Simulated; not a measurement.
The system is CuO.

```
Cu O
1.0
     3.17953    0.00000    0.00000
    -1.58977    2.75356    0.00000
     0.00000    0.00000    4.43149
Cu O
2 2
Direct
  0.00000 0.00000 0.00000
  0.00000 0.00000 0.50000
  0.33333 0.66667 0.25000
  0.66667 0.33333 0.75000
```

Measurements of this composition are mostly on another form, of space group No. 15.

Base run:

```yaml
Program: an electronic-structure code
Functional: LDA
Potentials_or_basis: built-in PAW
Cutoff: 420 eV
Density_cutoff: 1680 eV
k_mesh: 10 × 10 × 6
Occupations: fermi-dirac, width 0.05 eV
Spin: no spin polarisation
Hubbard_terms: Cu d U = 2 eV
```

Its results: band gap on the k mesh none (metal or under the smearing width); pressure -9.1 GPa.

The run is repeated on the same cell with these changes: hubbard terms from Cu d U = 2 eV to Cu d U = 4 eV. What comes out?

Band gap on the k mesh none (metal or under the smearing width); pressure -7.9 GPa.

Caveats: the run has no spin polarisation; U without spin polarisation on a metal has little footing; the PAW data sets come from PBE, with cores solved anew for the run's functional, which leaves a small shift of forces and pressure.

Not every run made on this cell is shown here.

Cost: of two timed runs behind this (inputs of 4 atoms), the shorter took 6.9 s of wall time and the longer 7.1 s, on 2 threads of Arm Neoverse V2. Launch command: `dft run input.yaml --threads 2 --pin off --max-ram 5632MiB --backend cpu --events-out ev --progress --plain --runs-dir out`. The hosts were shared with other jobs. The program was a development build.
